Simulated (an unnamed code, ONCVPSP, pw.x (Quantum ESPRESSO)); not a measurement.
## Equation-of-state test of one ONCV potential (Ti)

titanium (Ti), optimised norm-conserving Vanderbilt (ONCV), made with ONCVPSP 4.0.1.1 (patched build) (PBE, scalar-relativistic). Core [Ne] 3s2, reference 3p6 3d2 4s2. Waves: 4s: rc 2.95 bohr, ncon 4, nbas 7, qcut 2.5 1/bohr, 2 projectors, debl 2.8 Ha; 3p: rc 1.70 bohr, ncon 4, nbas 8, qcut 8.9 1/bohr, 2 projectors, debl 3.8 Ha; 3d: rc 1.40 bohr, ncon 4, nbas 9, qcut 9.2 1/bohr, 2 projectors, debl 2.3 Ha; f scattering state at 0.1 Ha: rc 2.65 bohr, ncon 4, nbas 7, qcut 4.6 1/bohr, 2 projectors, debl 2.5 Ha. Local part: polynomial inside 1.30 bohr (lpopt 3, dvloc0 6 Ha). Core correction: none.

Atomic tests: cutoffs needed: 37 Ha and 43 Ha (the cutoffs (Ha) at which the residual kinetic energy of the hardest occupied pseudo-wave falls to 1 and 0.1 mHa per electron); ghost test: no bound ghost flagged; GHOST(+) flagged for s at 85.8 eV; largest excitation error: +196 meV (all-electron minus pseudo) for 3p6 3d1 4s0, out of 4 test configurations.

Crystal test: bcc Ti in pw.x 7.5, no spin, 14³ k-points, Fermi–Dirac smearing 0.01 Ry, cutoffs 100/400 Ry. The reference is all-electron LAPW (unnamed code) with the same functional, mesh and smearing; V0 and B0 come from Birch–Murnaghan fits to the pressures at five volumes. Errors are pseudo minus all-electron; Δ is the rms difference of the E(V) curves that follow from these fits, minima aligned, over ±6 % about the mean V0. Mesh and smearing are coarse, so the numbers serve the comparison and aren't converged zero-temperature values; the lattice is a test structure that the element need not adopt.

All-electron: a0 = 3.264 Å (V0 = 17.38 Å³/atom), B0 = 104.1 GPa.

**Question.** How far does the potential miss the all-electron equation of state?

**Answer.** mean pressure error (GPa): +0.20; a0 (Å): 3.266; a0 error (%): +0.06; B0 error (%): -0.3; Δ (meV/atom): 0.8. The largest radius (2.95 bohr) exceeds half the bond length (2.67 bohr), so the spheres overlap, which is one possible source of error among others.

```tsv
V (Å³/atom)	P all-electron (GPa)	P pseudo (GPa)
16.476	6.10	6.32
16.909	3.01	3.22
17.343	0.23	0.43
17.777	-2.25	-2.06
18.210	-4.47	-4.29
```

**Question.** At the middle volume, how do free energy and pressure move when the wave cutoff is lowered (ecutrho kept at four times it)?

**Answer.**

```csv
cutoff (Ry),shift of F (meV/atom),shift of P (GPa)
45,+2168.1,-57.65
60,+363.5,-19.74
80,+5.6,-0.86
```

Input at the middle volume:

```
&control
  calculation='scf', prefix='x', pseudo_dir='./', outdir='./tmp', tstress=.true., disk_io='low'
/
&system
  ibrav=0, nat=1, ntyp=1, ecutwfc=100, ecutrho=400, nbnd=12,
  occupations='smearing', smearing='fd', degauss=0.01
/
&electrons
  conv_thr=1e-09, mixing_beta=0.4, electron_maxstep=70
/
ATOMIC_SPECIES
Ti 1.0 Ti.UPF
CELL_PARAMETERS angstrom
  -1.63062743 1.63062743 1.63062743
  1.63062743 -1.63062743 1.63062743
  1.63062743 1.63062743 -1.63062743
ATOMIC_POSITIONS crystal
Ti 0.0000 0.0000 0.0000
K_POINTS automatic
14 14 14 0 0 0
```

```bash
pw.x < Ti.scf.in > Ti.scf.out
```

Lines of the output:

```
Message from routine setup:
     using ibrav=0 with symmetry is DISCOURAGED, use correct ibrav instead
     lattice parameter (alat)  =       5.3372  a.u.
     unit-cell volume          =     117.0364 (a.u.)^3
     number of electrons       =        10.00
     number of Kohn-Sham states=           12
     kinetic-energy cutoff     =     100.0000  Ry
     charge density cutoff     =     400.0000  Ry
     scf convergence threshold =      1.0E-09
     Exchange-correlation= PBE
     number of k points=   104  Fermi-Dirac smearing, width (Ry)=  0.0100
     iteration #  1     ecut=   100.00 Ry     beta= 0.40
     total energy              =     -75.72017839 Ry
     estimated scf accuracy    <       0.03333968 Ry
     iteration #  2     ecut=   100.00 Ry     beta= 0.40
     total energy              =     -75.72562120 Ry
     estimated scf accuracy    <       0.00059702 Ry
     iteration #  3     ecut=   100.00 Ry     beta= 0.40
     total energy              =     -75.72564519 Ry
     estimated scf accuracy    <       0.00017970 Ry
     iteration #  4     ecut=   100.00 Ry     beta= 0.40
     total energy              =     -75.72565042 Ry
     estimated scf accuracy    <       0.00000259 Ry
     iteration #  5     ecut=   100.00 Ry     beta= 0.40
     total energy              =     -75.72565079 Ry
     estimated scf accuracy    <       0.00000026 Ry
     iteration #  6     ecut=   100.00 Ry     beta= 0.40
     total energy              =     -75.72565083 Ry
     estimated scf accuracy    <       0.00000001 Ry
     iteration #  7     ecut=   100.00 Ry     beta= 0.40
     total energy              =     -75.72565083 Ry
     estimated scf accuracy    <          1.7E-09 Ry
     iteration #  8     ecut=   100.00 Ry     beta= 0.40
     the Fermi energy is    12.0752 ev
!    total energy              =     -75.72565083 Ry
     estimated scf accuracy    <          7.8E-11 Ry
     smearing contrib. (-TS)   =      -0.01024487 Ry
     The total energy is F=E-TS. E is the sum of the following terms:
     one-electron contribution =     -19.77929291 Ry
     hartree contribution      =      14.00118766 Ry
     xc contribution           =     -10.88642953 Ry
     ewald contribution        =     -59.05087119 Ry
     convergence has been achieved in   8 iterations
          total   stress  (Ry/bohr**3)                   (kbar)     P=        4.35
```

The run at the middle volume (104 k-points, 8 iterations) took about 64 s on one core of a shared host (Neoverse-N1, 64 threads, 124 GiB, load 58).
